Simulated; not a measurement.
# CuO (F-43m): settings compared, part 2 of 2

**4. Phonons, PBEsol**

File input.yaml:

```yaml
crystal:
  lattice:
    - [0.0, 2.32725273, 2.32725273]
    - [2.32725273, 0.0, 2.32725273]
    - [2.32725273, 2.32725273, 0.0]
  atoms:
    - { symbol: Cu, position: [0.0, 0.0, 0.0] }
    - { symbol: O, position: [0.25, 0.25, 0.25] }
kpoints:
  mp_grid: { grid: [10, 10, 10] }
scf:
  occupations: { method: fermi_dirac, width: 0.05 }
hamiltonian:
  xc: pbesol
  pseudopotentials: { kind: all_electron, datasets: crystal }
output: {}
phonons:
  method: dfpt
```

Potentials or basis: all-electron PAW datasets made for the crystal.

Run with:

```
dft run input.yaml --threads 1 --pin off --max-ram 3072MiB --backend cpu --events-out ev --progress --plain --runs-dir out
```

Standard output:

```text
Warning: RAYON_NUM_THREADS=1 ignored (pool sized by the plan → 1); use --threads N
hamiltonian.pseudopotentials.datasets: crystal makes datasets for this crystal and solves the spheres of its atoms anew in each pass: cutoff 490.0 eV, the density's 1960.0 eV; for an error of 0.50 meV an atom under PBE, 1.0 meV for the cell; an energy difference from a run of another recipe may be off by several times the error for the cell, under r2SCAN by more, where some 0.1 meV an atom stays at smaller errors; in a run that uses the all-electron wave functions in the spheres, carries its plane waves along with the cell (elastic.basis: deformed) or is on a recipe of such a run or, without exact exchange, of a hybrid, they include no finite-basis correction of the energy (for plane waves above the cutoff): energies differ from those of runs with it by up to 1.1 meV an atom at a dataset_error of 0.2 meV (4 under r2SCAN), and by more at a larger error or with an open f shell (one dataset_recipe, of a run without it, keeps both alike, but for a hybrid, which always has it); O in spheres of 0.926 Å, 6 of its electrons in bands; Cu in spheres of 1.085 Å, 11 of its electrons in bands, 8 on its site; only band paths and densities of states list, in semicore columns, the levels of the semicore shells that are solved separately: 3s of Cu, 3p of Cu
zone centre: on kpoints.mp_grid the ground state, and the responses unless they are solved on pairs of k-points, stand on 102 of the mesh's 1000 k-points, reduced under 8 symmetry operations, with k and −k counted as one. Each operation leaves every solved displacement unchanged or reverses it
Engine: dft, x86_64-unknown-linux-gnu
Pseudopotentials: kind: all_electron
Pseudopotential: Cu, paw, valence charge 19, recommended cutoff 490 eV (normal), crystal/all_electron/pbesol/scalar/gaussian/Cu, Koelling and Harmon's equation, gaussian nucleus
[... 65 lines left out ...]
  k-point 2: bands = ["-9.9376", "3.2174", "3.8009", "3.8009", "6.2759", "6.2759", "7.7466", "8.6178", "8.6178", "10.6375", "19.2143", "21.9433", "21.9433"]
  k-point 101: bands = ["-9.3963", "3.1187", "3.7409", "4.3376", "6.1241", "6.2455", "6.5967", "6.7744", "7.5471", "15.2078", "17.1303", "18.7442", "19.5935"]
--- Phonons (Γ-DFPT): 2 representative perturbations + reference, on 102 of 1000 k-points (Σ response iterations 24) ---
  k mesh reduced under 8 symmetry operations, with k and −k counted as one. Each operation leaves every solved displacement unchanged or reverses it
  ASR residual: 5.926e-5 → 0.000e0 eV/Å²; symmetrization residual: 1.283e-4 eV/Å²
  ASR residual per site (eV/Å²): 3.02e-5 5.93e-5
  Γ frequencies (cm⁻¹): 0.00 0.00 0.00 193.30 193.30 193.30
  non-analytic LO–TO correction: not included (Born effective charges unavailable; polar crystals: no LO–TO splitting at Γ)
```

second_order_force_constants.tsv:

```text
# format = dft-second-order-force-constants/2
# a1_ang = 0e0 2.32725273e0 2.32725273e0
# a2_ang = 2.32725273e0 0e0 2.32725273e0
[... 45 lines left out ...]
0	1	0	0	0	1	-1.7561146658840037e0	-5.259072701473412e-31	-6.573840876841759e-32	-5.259072701473412e-31	-1.7561146658840034e0	-3.681350891031388e-30	-6.573840876841764e-32	-3.681350891031388e-30	-1.7561146658840037e0
1	0	0	0	0	0	-1.7561146658840037e0	-5.259072701473412e-31	-6.573840876841764e-32	-5.259072701473412e-31	-1.7561146658840034e0	-3.681350891031388e-30	-6.573840876841759e-32	-3.681350891031388e-30	-1.7561146658840037e0
1	1	0	0	0	1	1.7561146658840037e0	5.259072701473412e-31	6.573840876841764e-32	5.259072701473412e-31	1.7561146658840034e0	3.681350891031388e-30	6.573840876841759e-32	3.681350891031388e-30	1.7561146658840037e0
```

It took 4.9 min on 1 thread of AMD EPYC (Zen 3), shared host; peak memory 0.9 GiB.

What came out:

```
Free energy                   : -47037.8611 eV
Band gap on the k mesh        : none (metal or under the smearing width)
Highest phonon frequency at Γ : 193 cm⁻¹
```

Phonon frequencies in cm⁻¹ (negative: imaginary):
```
              q point        frequencies
(0.000, 0.000, 0.000)  0 0 0 193 193 193
```

Caveat: a metal's response needs a denser mesh; the program warned that the printed levels may be off, so bands, gaps and densities of states are rough; an odd number of electrons without spin polarisation forces a metal; a magnetic or distorted state may lie lower; the run has no spin polarisation; semilocal functionals often make such compounds metallic where correlation or magnetic order opens a gap, which also shifts bond lengths. With open d or f shells a metallic result of PBEsol can be an artefact of self-interaction; +U or a hybrid may open a gap.

**5. Elastic constants, PBE**

File input.yaml:

```yaml
crystal:
  lattice:
    - [0.0, 2.32725273, 2.32725273]
    - [2.32725273, 0.0, 2.32725273]
    - [2.32725273, 2.32725273, 0.0]
  atoms:
    - { symbol: Cu, position: [0.0, 0.0, 0.0] }
    - { symbol: O, position: [0.25, 0.25, 0.25] }
kpoints:
  mp_grid: { grid: [8, 8, 8] }
scf:
  occupations: { method: fermi_dirac, width: 0.05 }
hamiltonian:
  xc: pbe
  pseudopotentials: { kind: all_electron, lapw: { basis_error: 0.002 } }
output:
  forces: true
  stress: true
elastic:
  mode: relaxed_ion
  stencil: two_point
```

Potentials or basis: all-electron LAPW, scalar-relativistic.

Run with:

```
dft run input.yaml --threads 1 --pin off --max-ram 3072MiB --backend cpu --events-out ev --progress --plain --runs-dir out
```

Wall time 5.7 min (1 thread of AMD EPYC (Zen 3), shared host); peak memory 0.42 GiB.

Results (log left out):

```
Free energy                     : -47080.9765 eV
Pressure                        : -9.7 GPa
Band gap on the k mesh          : none (metal or under the smearing width)
Elastic constants C11, C12, C44 : 111, 79, 45 GPa
Voigt bulk modulus              : 90 GPa
```

Levels at points of the mesh, in eV from the Fermi level:
| k point | band 12 | band 13 | band 14 | band 15 | band 16 | band 17 |
| --- | --- | --- | --- | --- | --- | --- |
| (0.00, 0.00, 0.00) | 0.71 | 0.71 | 0.71 | 0.83 | 13.79 | 13.79 |
| (0.00, 0.00, -0.50) | -1.65 | -0.01 | -0.01 | 5.76 | 7.58 | 13.46 |
| (0.00, -0.50, -0.50) | -1.28 | -1.01 | -1.01 | 5.74 | 9.15 | 11.32 |

Elastic tensor in Voigt notation (GPa, in the Cartesian axes of the cell as first typed):
```
111  79  79   0   0   0
 79 111  79   0   0   0
 79  79 111   0   0   0
  0   0   0  45   0   0
  0   0   0   0  45   0
  0   0   0   0   0  45
```

Caveat: the k mesh is thin for a metal, which can move the energy by tens of meV per atom; a metal's response needs a denser mesh; the cell is more than 3 GPa from zero pressure, which shifts response properties; elastic constants of metals need much finer meshes, so these are rough; an odd number of electrons without spin polarisation forces a metal; a magnetic or distorted state may lie lower; the run has no spin polarisation; semilocal functionals often make such compounds metallic where correlation or magnetic order opens a gap, which also shifts bond lengths. With open d or f shells a metallic result of PBE can be an artefact of self-interaction; +U or a hybrid may open a gap.

**6. Overview**

```csv
task,level,potentials or basis,k mesh,cutoff (eV),phonons,basis error allowed,gap on the mesh (eV),pressure (GPa)
projected density of states,PBE,"all-electron LAPW, scalar-relativistic",10 × 10 × 10,379,-,0.002 eV/atom,-,-9.5
phonons,PBE,"all-electron LAPW, scalar-relativistic",10 × 10 × 10,404,-,0.002 eV/atom,none,-
phonons,PBEsol,all-electron PAW datasets made for the crystal,10 × 10 × 10,490,method dfpt,-,none,-
elastic constants,PBE,"all-electron LAPW, scalar-relativistic",8 × 8 × 8,404,-,0.002 eV/atom,none,-9.7
```

Alike in all rows: no spin polarisation; cell as given; smearing fermi-dirac 0.05 eV.

Caveats: an odd number of electrons without spin polarisation forces a metal; a magnetic or distorted state may lie lower; the run has no spin polarisation; semilocal functionals often make such compounds metallic where correlation or magnetic order opens a gap, which also shifts bond lengths; a metal's response needs a denser mesh (some runs); the program warned that the printed levels may be off, so bands, gaps and densities of states are rough (some runs); the k mesh is thin for a metal, which can move the energy by tens of meV per atom (some runs).

Compare energies only between runs with the same functional and basis.
